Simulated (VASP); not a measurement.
# Settings for LiH: molecular dynamics at constant energy

LiH, molecule in box, 2 atoms in the cell. PBE, molecular dynamics; PAW potentials Li_sv, H (PBE set). VASP 6.6.1.

Wanted: spread of the conserved energy within 0.5 meV/atom.

Ensemble: NVE; Starting temperature (K): 1000; Hydrogen mass (amu): natural.

POSCAR:
```
LiH
1.0
    9.0000000000      0.0000000000      0.0000000000
    0.0000000000      9.0000000000      0.0000000000
    0.0000000000      0.0000000000     11.0000000000
Li H
1 1
Direct
    0.5014444400      0.5023333300      0.4305590900
    0.5014444400      0.5023333300      0.5756227300
```

## Time step (fs)

| Time step (fs) | Spread of the conserved energy (meV/atom) | Time (s) |
|---|---|---|
| 3 | 0.88 | 24 |
| 2 | 0.39 | 30 |
| 1.5 | 0.23 | 33 |
| 1 | 0.12 | 40 |
| 0.75 | 0.08 | 46 |
| 0.5 | 0.05 | 62 |
| 0.25 (reference) | 0.02 | 118 |

Chosen: 2, the loosest value from which every tighter one stays within the tolerance.

## All choices together

| Input | Spread of the conserved energy (meV/atom) | Time (s) |
|---|---|---|
| chosen settings | 0.39 | 30 |
| reference settings throughout | 0.02 | 118 |

The tolerance is met.

## The input

INCAR:
```
GGA = PE ; PREC = Normal
ENCUT = 500 ; EDIFF = 1E-6
NELMIN = 4 ; NELM = 60
ALGO = Normal ; LREAL = Auto
LASPH = T ; ISMEAR = 0
SIGMA = 0.05 ; ISYM = 0
LWAVE = F ; LCHARG = F
IBRION = 0 ; NSW = 20
POTIM = 2.0 ; TEBEG = 1000
MDALGO = 1 ; ANDERSEN_PROB = 0.0
ISIF = 0 ; RANDOM_SEED = 486607 0 0
NCORE = 4
```

KPOINTS:
```
k-points
0
Gamma
  1 1 1
```

Commands:
```
cat potpaw_PBE.64/Li_sv/POTCAR potpaw_PBE.64/H/POTCAR > POTCAR
mpirun -np 4 vasp_gam > vasp.out
```

Limits: the start isn't an energy minimum, so the mean potential energy lies below its value there; 40 fs of 2 atoms are too short for converged averages; so short a run can't show a slow drift of the energy.

The chosen input took VASP 6.6.1 30 s on 4 cores (Intel Xeon 6975P-C (Granite Rapids)), a shared host.

## An input that fails: time step far too long

It runs to its end, but against the unchanged starting input it is off by 2.30 meV/atom in the spread of the conserved energy.

Changes against the starting input:
```
- NSW = 80
- POTIM = 0.5
+ NSW = 20
+ POTIM = 5
```
